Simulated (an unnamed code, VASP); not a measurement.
# Al26RuN27 (Ru_Al): VASP beside the unnamed code

Wanted: the spread between two codes on one cell, functional and k mesh. The cell is taken from a series of runs on this material, whose earlier steps may have relaxed, scaled, displaced or heated it; both programs get it as it stands.

Calculated with the unnamed code; plane waves, with VASP 6.6.1 beside it; r2SCAN.

## Step 1: The structure

The cell holds 54 atoms: 26 Al, 27 N and 1 Ru. Its edges and angles: a = 9.269 Å, b = 9.269 Å, c = 9.269 Å, α = 60.0°, β = 60.0°, γ = 60.0°. It derives from AlN (AlN (F-43m)). Nearest the centre at fractional (0.333, 0.667, 0.667): Ru54 at 0.08 Å, N35 at 1.92 Å, N43 at 1.93 Å, N41 at 1.93 Å, N44 at 1.95 Å, Al16 at 3.13 Å, Al12 at 3.13 Å, Al26 at 3.13 Å. The cell carries charge +2.

Structure file:

```cif
data_structure
_symmetry_space_group_name_H-M 'P 1'
_symmetry_Int_Tables_number 1
_cell_length_a 9.2690
_cell_length_b 9.2690
_cell_length_c 9.2690
_cell_angle_alpha 60.000
_cell_angle_beta 60.000
_cell_angle_gamma 60.000
_cell_volume 563.10
loop_
_atom_site_label
_atom_site_type_symbol
_atom_site_fract_x
_atom_site_fract_y
_atom_site_fract_z
_atom_site_occupancy
Al1 Al 0.99984 0.00053 0.00045 1
Al2 Al 0.99952 0.00031 0.33194 1
Al3 Al 0.99790 0.00941 0.66321 1
Al4 Al 0.99949 0.33193 0.00026 1
Al5 Al 0.00056 0.33300 0.33303 1
Al6 Al 0.00040 0.33302 0.66611 1
Al7 Al 0.99790 0.66311 0.00952 1
Al8 Al 0.00055 0.66623 0.33293 1
Al9 Al 0.99760 0.66266 0.66276 1
Al10 Al 0.33263 0.99970 0.99962 1
Al11 Al 0.33079 0.00945 0.33034 1
Al12 Al 0.33254 0.00545 0.66492 1
Al13 Al 0.33075 0.33031 0.00931 1
Al14 Al 0.33373 0.33306 0.33280 1
Al15 Al 0.33023 0.33001 0.66266 1
Al16 Al 0.33260 0.66513 0.00515 1
Al17 Al 0.33034 0.66268 0.33000 1
Al18 Al 0.66790 0.00030 0.00031 1
Al19 Al 0.66804 0.00055 0.33224 1
Al20 Al 0.66723 0.99969 0.66503 1
Al21 Al 0.66799 0.33235 0.00040 1
Al22 Al 0.66783 0.33195 0.33191 1
Al23 Al 0.67685 0.33031 0.66318 1
Al24 Al 0.66729 0.66501 0.99966 1
Al25 Al 0.67713 0.66312 0.33033 1
Al26 Al 0.67282 0.66513 0.66494 1
N27 N 0.08427 0.08315 0.08316 1
N28 N 0.08415 0.08278 0.41657 1
N29 N 0.08437 0.08298 0.74995 1
N30 N 0.08407 0.41650 0.08285 1
N31 N 0.08392 0.41647 0.41634 1
N32 N 0.08356 0.41607 0.75011 1
N33 N 0.08444 0.75001 0.08288 1
N34 N 0.08371 0.75014 0.41612 1
N35 N 0.07939 0.75040 0.75062 1
N36 N 0.41792 0.08265 0.08274 1
N37 N 0.41754 0.08304 0.41676 1
N38 N 0.41770 0.08341 0.75009 1
N39 N 0.41750 0.41698 0.08273 1
N40 N 0.41769 0.41610 0.41600 1
N41 N 0.41797 0.41146 0.75043 1
N42 N 0.41775 0.75015 0.08339 1
N43 N 0.41821 0.75045 0.41183 1
N44 N 0.41982 0.75270 0.75208 1
N45 N 0.75074 0.08323 0.08313 1
N46 N 0.75074 0.08318 0.41667 1
N47 N 0.75031 0.08265 0.75033 1
N48 N 0.75071 0.41667 0.08313 1
N49 N 0.75036 0.41652 0.41654 1
N50 N 0.75032 0.41698 0.74988 1
N51 N 0.75030 0.75031 0.08272 1
N52 N 0.75052 0.75002 0.41681 1
N53 N 0.75099 0.75015 0.75012 1
Ru54 Ru 0.33057 0.66291 0.66292 1
```

## Step 2: unnamed code: single point, r2SCAN

The unnamed code runs on its PAW soft_1 files.

With cell and atoms fixed, the geometry can't cause a difference; cores, projectors, grids and the points listed under the comparison can.

Contents of input.yaml:

```yaml
crystal:
  checkpoint: "../qp2_M3.relax.run"
  host: checkpoint
total_charge: 2
basis:
  ecutwfc: 500
  xc_grid: 2
hamiltonian:
  xc: r2scan
  pseudopotentials: { kind: paw, paw: { folder: soft_1 } }
kpoints:
  mp_grid: { grid: [2, 2, 2], shift: [0.5, 0.5, 0.5] }
magnetization:
  spin_polarized: true
  initial_magnetization: 3
  spin_locking: { lock_magnetization: hard }
scf:
  occupations: { method: fermi_dirac, width: 0.01 }
  max_iter: 100
output:
  forces: true
  eigenvalues: true
  charged_corrections:
    epsilon: 4.64
    static_epsilon: 8.51
    defect_position: [0.333333, 0.666667, 0.666667]
  eigenstates: { localisation: true }
  populations: true
  efg: {}
checkpoint:
  read: "../qp2_M3.relax.run"
  write: "../qp2_M3.point.run"
  compress: false
  write_wavefunctions: false
  write_every: 100000
```

On the command line:

```sh
> dft run input.yaml --threads 4 --pin off --max-ram 7536MiB --backend cpu --events-out ev --progress --plain --runs-dir out
```

Numbers of over 12 decimals in the logs are rounded to 6 here.

The log of the run:

```text
Warning: This run holds its total moment fixed (magnetization.spin_locking.lock_magnetization: hard) and mixes its density by anderson or broyden (scf.mixing.algorithm, typed or taken by auto). Slabs with a fixed moment have converged under broyden above another state at the same moment, at the default mixing steps and at smaller ones, and under scf.lower_state_search: standard, light or off a state that such a mixer [...]
crystal.checkpoint: the structure is that of <dir>, a `relax` run, at its step 7: its result, under r2scan at a charge of 2 e; 54 atoms read, 1 with a starting moment; crystal.structure_sha256 for this input is
Ru: output.efg is read without spin–orbit coupling, which moves field gradients at and beside such atoms by some per cent and up to a factor of two; PAW files take it under magnetization.noncollinear and magnetization.spin_orbit
Engine: dft, aarch64-unknown-linux-gnu
Pseudopotentials: kind: paw
Pseudopotential: Al, paw, valence charge 3, recommended cutoff 500 eV (meta_gga), soft_1/Al.paw
Pseudopotential: N, paw, valence charge 5, recommended cutoff 500 eV (meta_gga), soft_1/N.paw
Pseudopotential: Ru, paw, valence charge 16, recommended cutoff 500 eV (meta_gga), soft_1/Ru.paw
Functional definition: r2SCAN
  parameter k0 = 0.174
  parameter k1 = 0.065
  parameter a1 = 4.9479
  exchange = r2scan_x(k0 = k0, k1 = k1, a1 = a1)
  correlation = r2scan_c
Crystal: 54 atoms, lattice volume = 563.102 Å³
Basis set: ecut = 500 eV, 14331 PW (Γ), exchange–correlation on 144×144×144 points (8 copies of the dense FFT grid, shifted against one another)
Bands: 169, of which v1, the nominal top of the filled ones, is band 114 counted from 1 (113 counted from 0)
Symmetry: 1 space group operations
Space group: P1 (ITA 1), of the structure as read, at distance tolerance 8.3e-5 Å
Magnetic group: BNS 1.1 (UNI 1), of the structure as read, at distance tolerance 8.3e-5 Å
k-points: 4 of 8 (time reversal used)
Non-local potential: Al, projectors of the file, l = 0: 2, l = 1: 2, l = 2: 1
Non-local potential: N, projectors of the file, l = 0: 2, l = 1: 2, l = 2: 1
Non-local potential: Ru, projectors of the file, l = 0: 3, l = 1: 2, l = 2: 2, l = 3: 1
PAW form: soft (Blöchl's): semilocal exchange-correlation on the pseudo side does not see the compensation charge
PAW frozen core: Al, regenerated for the run's functional (the file was generated under x = pbe(κ = 0.804, μ = 0.219515), c = pbe(β = 0.066725))
PAW frozen core: N, regenerated for the run's functional (the file was generated under x = pbe(κ = 0.804, μ = 0.219515), c = pbe(β = 0.066725))
PAW frozen core: Ru, regenerated for the run's functional (the file was generated under x = pbe(κ = 0.804, μ = 0.219515), c = pbe(β = 0.066725))
PAW one-centre angular grid: Al, 302 points (default); XC on 160 Gauss nodes
PAW one-centre angular grid: N, 302 points (default); XC on 160 Gauss nodes
PAW one-centre angular grid: Ru, 590 points (default); XC on 160 Gauss nodes
Initial density: read from a saved state, or passed on in memory by an earlier SCF of this step, an earlier step, the calling program or the single point that the run made first
Stability of the state it starts from, as read at its close in the collinear treatment: not read, because the mixer in use, unlike msr1, does not test its closes by its own steps (another_mixer); its run was given moments
Starting moments: Σ|m| = 3 μB on 1 of 54 sites; this step starts from the density that it was given
Initial wavefunctions: pseudopotential atomic-orbital guess — the wavefunctions supplied were not used: k-point sampling differs
Functional: x = r2scan, c = r2scan; τ floored in thin density (d = 2e-4 eV/Å³)
iter 1 solved again at ethr=3.01e-5 eV; its pass at ethr=3.10e-3 eV (dr2=6.84e-2 eV) is discarded
SCF iter   1: F=—  HF=-30428.800625 eV  |F-HF|=—  |Δ(HF+E_count)|=         —  Δρ=1.91e-3 (↑1.91e-3 ↓1.81e-3)  dr2=7.20e-2  dr2_τ=1.45e-3  dr2_m=7.69e-4  M=3.000 μB ∫|m|=3.153 μB  β_m=1.20  ethr=3.01e-5  ⟨swp⟩=12.0  Hψ=9960  notcnv=0
preconditioner: auto → Resta (q_TF=auto, 2.345 Å⁻¹)  ε∞=3.8  [insulator: Δε(μ)=0.301 eV  Ē_g=13.952 eV  σ=0.010 eV  W_gap=1.00  n_scr=112 (ndim 8)  ℏωp=23.2 eV  f_vac=0.000  D(μ)=0.00/eV (n_scr^D=0)  ε∞_Penn≈3.8]
spin=Collinear: Resta preconditioning applied to the charge; magnetization (m = ρ↑ − ρ↓) channel mixes plain (no charge-response kernel on spin).
[...]
F (periodic)     = -30428.789403  (uncorrected; the corrections below are reported, never added to it)
  E_corr1          = +2.170906  (monopole, q²α_M/2εL)
  F Makov-Payne    = n/a  (the rows are of the electrons' constant alone; dft place-levels tells what screens the charge)
  no potential alignment in this run, which stands beside a crystal: run the host's input off dft write-host-input, and read the two finished runs by dft place-levels (neither reads a slab, a wire or a sheet, whose cell leaves a vacuum)
--- Band table (eV; the first three rows and the last of 8) ---
  k-point 0 ↑: bands = [... 110 lower, 7.0288, 7.0289, 7.0608, 7.0611, 8.6024, 9.2989, 9.2990, 12.1742, ... 51 higher]
  k-point 1 ↑: bands = [... 110 lower, 6.8624, 6.9347, 6.9538, 7.1470, 8.6274, 8.9314, 9.2173, 11.6823, ... 51 higher]
  k-point 2 ↑: bands = [... 110 lower, 6.8623, 6.9359, 6.9544, 7.1467, 8.6304, 8.9290, 9.2179, 11.6819, ... 51 higher]
  k-point 3 ↓: bands = [... 110 lower, 6.8794, 6.9761, 8.5793, 8.6658, 9.4892, 9.7735, 10.0753, 11.7494, ... 51 higher]
--- Löwdin populations: 54 sites ---
  site symbol       q [e]    m [muB]
     0     Al      1.8643    -0.0004
     1      N      6.0341    -0.0001
     2     Al      1.8626    -0.0001
     3      N      6.0343     0.0043
     4     Al      1.8799     0.0078
     5      N      6.0334     0.0050
     6     Al      1.8625    -0.0001
     7      N      6.0343     0.0044
     8     Al      1.8714     0.0003
     9      N      6.0256     0.0004
    10     Al      1.8709     0.0006
    11      N      6.0368     0.0078
    12     Al      1.8800     0.0078
    13      N      6.0333     0.0050
    14     Al      1.8709     0.0006
    15      N      6.0367     0.0078
    16     Al      1.8761     0.0177
    17      N      5.7844     0.1537
    18     Al      1.8590    -0.0007
    19      N      6.0228     0.0018
    20     Al      1.8798     0.0078
    21      N      6.0334     0.0051
    22     Al      1.8829     0.0071
    23      N      6.0321     0.0224
[...]
46     Al      1.8801     0.0077
    47      N      6.0332     0.0048
    48     Al      1.8591    -0.0007
    49      N      6.0229     0.0018
    50     Al      1.8799     0.0079
    51      N      6.0334     0.0050
    52     Al      1.8831     0.0067
    53      N      6.0317     0.0213
  spilling = 0.007538 (of n_electrons = 227.000000)
```

Run time: 1.8 min. Hardware: 4 threads of Arm Neoverse V1, shared host; peak memory 3.1 GiB.

## Step 3: VASP: single point, r2SCAN

The same cell, functional, mesh and smearing now go to VASP, with its own data sets.

Lines of VASP's logs that name or quote its potential files are left out.

Contents of INCAR:

```
SYSTEM = Al26RuN27
PREC = Accurate
ENCUT = 580
EDIFF = 1E-06
NELM = 200
ISMEAR = -1
SIGMA = 0.01
LREAL = Auto
ALGO = Normal
METAGGA = R2SCAN
LASPH = .TRUE.
NELECT = 225
NBANDS = 152
ISPIN = 2
MAGMOM = 0 0 0 0 0 0 0 0 0.01 -0 0 0 0 0 0.01 0 0.01 0 0 -0 0 0 0 -0 0 0 -0 0 0 0 0 0.01 0 0.01 0.12 0 0 0.02 0 0.01 0.12 0.02 0.11 0.26 -0 -0 0 -0 0 0 0 0 0.02 1.33
LMAXMIX = 4
LORBIT = 11
LWAVE = .FALSE.
LCHARG = .FALSE.
ISIF = 2
ISYM = 0
NUPDOWN = 3
GGA_COMPAT = .FALSE.
LMIXTAU = .TRUE.
KPAR = 4
```

Contents of POSCAR:

```
Al26RuN27
1.0
    0.0000000000      6.5541898631      6.5541898631
    6.5541898631      0.0000000000      6.5541898631
    6.5541898631      6.5541898631      0.0000000000
Al N Ru
26 27 1
Direct
    0.9998363491      0.0005332767      0.0004485395
    0.9995227083      0.0003063599      0.3319436186
    0.9979047221      0.0094064934      0.6632053560
    0.9994898180      0.3319271416      0.0002615800
    0.0005623659      0.3330045087      0.3330339913
    0.0003991517      0.3330207860      0.6661069427
    0.9979048919      0.6631082360      0.0095216696
    0.0005545453      0.6662318343      0.3329295001
    0.9976039110      0.6626618097      0.6627630894
    0.3326274042      0.9997014737      0.9996150385
    0.3307900508      0.0094472666      0.3303396822
    0.3325357662      0.0054480212      0.6649165026
    0.3307472036      0.3303122290      0.0093096545
    0.3337264877      0.3330588634      0.3327957715
    0.3302333046      0.3300143976      0.6626612007
    0.3325999886      0.6651337821      0.0051524206
    0.3303394359      0.6626848747      0.3299953760
    0.6679037862      0.0002979802      0.0003055524
    0.6680396402      0.0005512613      0.3322367288
    0.6672265946      0.9996898200      0.6650316616
    0.6679852933      0.3323501004      0.0004001390
    0.6678343063      0.3319543116      0.3319054213
    0.6768537750      0.3303124740      0.6631796305
    0.6672888705      0.6650123229      0.9996609555
    0.6771293081      0.6631238986      0.3303279554
    0.6728172998      0.6651282672      0.6649369603
    0.0842658004      0.0831500691      0.0831578577
    0.0841482565      0.0827824145      0.4165705886
    0.0843661024      0.0829826442      0.7499469303
    0.0840695172      0.4165038521      0.0828491961
    0.0839197789      0.4164652513      0.4163385713
    0.0835615156      0.4160668439      0.7501129650
    0.0844355836      0.7500103920      0.0828812679
    0.0837054958      0.7501375503      0.4161167236
    0.0793857243      0.7503970950      0.7506182101
    0.4179203240      0.0826504189      0.0827387967
    0.4175409555      0.0830364280      0.4167613997
    0.4177006217      0.0834094950      0.7500933375
    0.4174957708      0.4169789826      0.0827302861
    0.4176915041      0.4161004451      0.4159965282
    0.4179688835      0.4114593802      0.7504341193
    0.4177496147      0.7501457985      0.0833867797
    0.4182111650      0.7504454798      0.4118342361
    0.4198207318      0.7526978204      0.7520774218
    0.7507417289      0.0832322021      0.0831320408
    0.7507366648      0.0831814686      0.4166681877
    0.7503092910      0.0826468231      0.7503345914
    0.7507053171      0.4166744291      0.0831274495
    0.7503617888      0.4165249664      0.4165409456
    0.7503176933      0.4169758888      0.7498810604
    0.7502967200      0.7503054463      0.0827168238
    0.7505161540      0.7500167257      0.4168053797
    0.7509948760      0.7501506736      0.7501188097
    0.3305666950      0.6629128503      0.6629190929
```

Contents of KPOINTS:

```
Points of the shifted mesh
8
Reciprocal
 0.2500000000  0.2500000000  0.2500000000 1
 0.2500000000  0.2500000000  0.7500000000 1
 0.2500000000  0.7500000000  0.2500000000 1
 0.2500000000  0.7500000000  0.7500000000 1
 0.7500000000  0.2500000000  0.2500000000 1
 0.7500000000  0.2500000000  0.7500000000 1
 0.7500000000  0.7500000000  0.2500000000 1
 0.7500000000  0.7500000000  0.7500000000 1
```

The projector-augmented-wave data sets are Al, N and Ru_pv (PBE family, release 64).

On the command line:

```sh
> mpirun -np 8 vasp_std
```

The log of the run:

```text
[banner, memory and clock lines left out]
running    8 mpi-ranks, on    1 nodes
[...]
|                                                                             |
|           W    W    AA    RRRRR   N    N  II  N    N   GGGG   !!!           |
|           W    W   A  A   R    R  NN   N  II  NN   N  G    G  !!!           |
|           W    W  A    A  R    R  N N  N  II  N N  N  G       !!!           |
|           W WW W  AAAAAA  RRRRR   N  N N  II  N  N N  G  GGG   !            |
|           WW  WW  A    A  R   R   N   NN  II  N   NN  G    G                |
|           W    W  A    A  R    R  N    N  II  N    N   GGGG   !!!           |
|                                                                             |
|     For optimal performance we recommend to set                             |
|       NCORE = 2 up to number-of-cores-per-socket                            |
|     NCORE specifies how many cores store one orbital (NPAR=cpu/NCORE).      |
|     This setting can greatly improve the performance of VASP for DFT.       |
[...]
DAV:   5    -0.669717332473E+03   -0.40560E-01   -0.40535E-01  6080   0.172E+00BRMIX: very serious problems
 the old and the new charge density differ
 old charge density:   227.00000 new  225.00000
BRMIX: very serious problems
 the old and the new charge density differ
 old charge density:   227.00000 new  225.00000
BRMIX: very serious problems
 the old and the new charge density differ
 old charge density:   227.00000 new  225.00000
BRMIX: very serious problems
 the old and the new charge density differ
 old charge density:   227.00000 new  225.00000
    0.590E+01
DAV:   6    -0.565990344433E+03    0.10373E+03   -0.27858E+02  5504   0.442E+01    0.440E+01
DAV:   7    -0.545173745481E+03    0.20817E+02   -0.62566E+01  5296   0.295E+01    0.242E+01
DAV:   8    -0.544515243005E+03    0.65850E+00   -0.88204E+00  5504   0.958E+00    0.116E+01
DAV:   9    -0.544598338646E+03   -0.83096E-01   -0.14164E+00  5840   0.459E+00    0.607E+00
[...]
DAV:  16    -0.544623357472E+03   -0.91401E-04   -0.12228E-04  5304   0.451E-02    0.311E-02
DAV:  17    -0.544623362816E+03   -0.53447E-05   -0.29599E-05  6048   0.187E-02    0.117E-02
DAV:  18    -0.544623363157E+03   -0.34064E-06   -0.71185E-06  5352   0.106E-02
   1 F= -.54462336E+03 E0= -.54462336E+03  d E =-.141966E-06  mag=     3.0000
```

OUTCAR, selected parts (step 3):

```text
  FREE ENERGIE OF THE ION-ELECTRON SYSTEM (eV)
  ---------------------------------------------------
  free  energy   TOTEN  =      -544.6233631570 eV

  energy  without entropy=     -544.6233630151  energy(sigma->0) =     -544.62336309

 magnetization (x)
# of ion       s       p       d       tot
------------------------------------------
    1        0.000  -0.000   0.000   0.000
    2        0.000   0.000   0.000   0.000
    3        0.002   0.004   0.000   0.006
    4        0.000   0.000   0.000   0.000
    5        0.000   0.001   0.000   0.001
    6        0.000   0.001   0.000   0.001
    7        0.002   0.004   0.000   0.006
    8        0.000   0.001   0.000   0.001
    9        0.003   0.006   0.000   0.010
   10       -0.000  -0.000   0.000  -0.000
   11        0.002   0.004   0.000   0.006
   12        0.001   0.004   0.000   0.005
   13        0.002   0.004   0.000   0.006
[...]
--------------------------------------------------
tot          0.061   0.698   1.767   2.526
```

The cell holds one magnetic atom, so no antiferromagnetic order fits into it.

## Step 4: Side by side

Known differences besides the potentials themselves: VASP starts from the moments at which the unnamed code ended; VASP keeps PBE cores, the unnamed code makes them for the functional; the cutoff is 500 eV in the unnamed code and 580 eV in VASP (PREC = Accurate, projectors in real space); site moments are counted in spheres of each program's own size. Total energies have different zeros and are not compared.

Both answers:

| quantity | unnamed code | VASP | difference |
| --- | --- | --- | --- |
| total moment, fixed by the input (μB) | 3.00 | 3.00 | 0.00 |
| moment on Ru54 (μB) | 1.33 | 1.80 | -0.48 |
| moment on N44 (μB) | 0.26 | 0.24 | +0.02 |
| moment on N41 (μB) | 0.12 | 0.10 | +0.01 |
| moment on N35 (μB) | 0.12 | 0.10 | +0.01 |
| moment on N43 (μB) | 0.12 | 0.10 | +0.01 |

Forces on 7 of the 54 atoms, those with the largest forces and the largest differences (eV/Å; atoms numbered as in POSCAR):

| atom | unnamed code x, y, z | VASP x, y, z |
| --- | --- | --- |
| Al10 | 0.084, 0.068, 0.068 | 0.086, 0.066, 0.065 |
| Al20 | 0.069, 0.066, 0.081 | 0.066, 0.069, 0.084 |
| Al24 | 0.070, 0.081, 0.070 | 0.068, 0.085, 0.072 |
| N35 | -0.207, 0.029, 0.016 | -0.157, -0.013, -0.026 |
| N41 | 0.026, -0.211, 0.021 | -0.014, -0.164, -0.019 |
| N43 | 0.018, 0.026, -0.203 | -0.024, -0.015, -0.153 |
| Ru54 | 0.100, 0.087, 0.094 | 0.116, 0.104, 0.107 |

The forces differ by 11 meV/Å r.m.s., which is 25.1 % of the r.m.s. force of 0.046 eV/Å (both taken over all components). The cell carries a charge of +2 e against a uniform background, so its pressure also hangs on how the neutralising background is counted, and in a defect's cell a gap may be the spacing between its levels.

## Step 5: Summary of results

- r.m.s. force difference (single point, r2SCAN): 11 meV/Å

**Reading.** The r.m.s. force difference is 11 meV/Å (single point, r2SCAN), at about the 12 meV/Å picked in this series as the mark of a large difference. The data sets hold unlike numbers of valence electrons (227 in the unnamed code and 225 in VASP), so part of the differences may come from the potentials. Such differences can come from data sets, numerical settings and the points named under the comparisons, not from the functional's error against experiment.

[Lines on the potential files, build, host, timing and source positions are cut from VASP's logs without a mark.]

[Logs are printed without paths, hosts, clocks, repeated set-up lines and the standing remarks that a program may print on its own settings, such as how far it seeks lower states.]

[Hosts, paths, dates, database ids (printed as entryN), source tags and the programs' standing remarks are cut or masked in the printed files.]

[VASP runs that did not converge can be left out without a line of their own.]
